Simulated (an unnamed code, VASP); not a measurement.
**Cu3O in VASP and in the unnamed code**

```
Cu O
1.0
     3.98142    0.00000    0.00000
     0.00000    3.98142    0.00000
     0.00000    0.00000    3.98142
Cu O
3 1
Cartesian
  1.9907 0.0000 0.0000
  0.0000 1.9907 0.0000
  0.0000 0.0000 1.9907
  0.0000 0.0000 0.0000
```

Change from the starting cell: species swapped into the Cu3N type (Pm-3m, No. 221).

Alike in both runs: functional PBE; k mesh 12 × 12 × 12; occupations gaussian, width 0.1 eV; no spin polarisation.

The unnamed code relaxed the structure, and its values are those at the end. VASP's run is a single point on that final structure, the one shown.

|  | VASP | unnamed code |
| --- | --- | --- |
| version | VASP 6.6.1 | unnamed code |
| potentials or method | VASP PAW PBE potentials, release 64 (Cu, O) | scalar-relativistic, plane waves, PAW |
| plane-wave cutoff (eV) | 520 | 420 |
| valence electrons in the cell | 39 | 63 |

```csv
,VASP,unnamed code,unnamed code less VASP
gap on the k mesh at the Fermi level (eV),none,none,-
pressure (GPa),0.5,0.0,-0.45
```

A gap of «none» marks a metal or a gap that the smearing closes. The functional is the same, so the differences come from potentials, cutoffs and numerics. The two sets of potentials don't hold the same shells in valence.

Caveats: an odd number of electrons without spin polarisation forces a metal; a magnetic or distorted state may lie lower; the run has no spin polarisation; semilocal functionals often make such compounds metallic where correlation or magnetic order opens a gap, which also shifts bond lengths.

Time and hardware:

|  | VASP | unnamed code |
| --- | --- | --- |
| wall time | not given | 54 s |
| run on | 1 core | 1 thread |
| processor | Intel Xeon Platinum 8488C (Sapphire Rapids) | Arm Neoverse V2 |
| launch command | `mpirun -np 1 vasp_std > vasp.out` | `dft run input.yaml --threads 1 --pin off --max-ram 2560MiB --backend cpu --events-out ev --progress --plain --runs-dir out` |

Each time is that of a single run on a host shared with other jobs, which can slow it. The unnamed code's time covers its whole relaxation, of 4 steps. The unnamed code was a development build. These times show the scale of the cost.
